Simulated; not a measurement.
Computed properties of ZnF₂ (1T monolayer)

All numbers come from an electronic-structure code. The cell comes from a prototype generator: it can be a known phase or a hypothetical one. Spin polarisation is off.

A free-standing 1T monolayer of ZnF₂, relaxed with r2SCAN. In-plane lattice: a = 3.117 Å, b = 3.117 Å, γ = 120.0°; thickness between the outer nuclei 1.93 Å. Zn is surrounded by 6 F at 2.04 Å; F is surrounded by 3 Zn at 2.04 Å.

```
CELL_PARAMETERS angstrom
3.11703 0.00000 0.00000
-1.55851 2.69943 0.00000
0.00000 0.00000 27.70265
ATOMIC_POSITIONS crystal
Zn 0.00000 0.00000 0.32488
F 0.33333 0.66667 0.35980
F 0.66667 0.33333 0.28996
```
Two periodic directions, a and b.

Relaxed lattice by functional, symmetry kept:
```json
{"functional": "PBE", "k mesh": "12×12×1", "a (Å)": "3.176", "thickness (Å)": "1.96"}
{"functional": "r2SCAN", "k mesh": "12×12×1", "a (Å)": "3.117", "thickness (Å)": "1.93"}
{"functional": "PBEsol", "k mesh": "12×12×1", "a (Å)": "3.120", "thickness (Å)": "1.95"}
{"functional": "LDA", "k mesh": "12×12×1", "a (Å)": "3.072", "thickness (Å)": "1.92"}
{"functional": "HSE06", "k mesh": "6×6×1", "a (Å)": "3.147", "thickness (Å)": "1.91"}
```

On this one geometry the levels give:
```json
{"level": "LDA", "k mesh": "12×12×1", "gap (eV)": "4.53", "kind": "direct", "edges": "Γ", "least direct gap (eV)": "4.53"}
{"level": "PBE", "k mesh": "12×12×1", "gap (eV)": "4.66", "kind": "direct", "edges": "Γ", "least direct gap (eV)": "4.66"}
{"level": "r2SCAN", "k mesh": "12×12×1", "gap (eV)": "5.41", "kind": "direct", "edges": "Γ", "least direct gap (eV)": "5.41"}
{"level": "HSE06", "k mesh": "6×6×1", "gap (eV)": "7.17", "kind": "direct", "edges": "Γ", "least direct gap (eV)": "7.17"}
{"level": "PBE0", "k mesh": "6×6×1", "gap (eV)": "7.93", "kind": "direct", "edges": "Γ", "least direct gap (eV)": "7.93"}
{"level": "LC-ωPBE", "k mesh": "6×6×1 alone", "gap (eV)": "12.72", "kind": "direct", "edges": "Γ", "least direct gap (eV)": "12.72"}
```
PBE: smearing of 0.02 eV; the others have fixed occupations.
Wave cutoffs: 420 eV, 500 eV (r2SCAN).
A mesh marked alone had no extra points solved. Set aside, since their points miss a band edge that the other levels read or their mesh is too coarse: Hartree-Fock.

With HSE06 the gap is 7.17 eV and direct, at Γ.

r2SCAN covers 30 % of the step from PBE to HSE06. Among these functionals the gap stays direct.

The meshes of the hybrids are coarse, so their gaps aren't converged to the digits shown.

Time and hardware: 11 timed runs behind this (inputs of 3 atoms) needed 2.7 to 73 s of wall time each (median 7.5 s), on 2 threads of AMD EPYC 7R13 (Zen 3), plus one NVIDIA H100 GPU for 8 of the runs. For example: LDA single point, 2.7 s on 2 threads; PBEsol relaxation, 6.4 s on one NVIDIA H100 GPU, with 2 threads; r2SCAN relaxation, 6.6 s on one NVIDIA H100 GPU, with 2 threads; LC-wPBE single point, 13 s on one NVIDIA H100 GPU, with 2 threads; PBE0 single point, 19 s on one NVIDIA H100 GPU, with 2 threads; HSE06 relaxation, 73 s on one NVIDIA H100 GPU, with 2 threads. The times give a sense of scale, and aren't a controlled comparison. The hosts were shared, so the times are rough. The program was a development build.
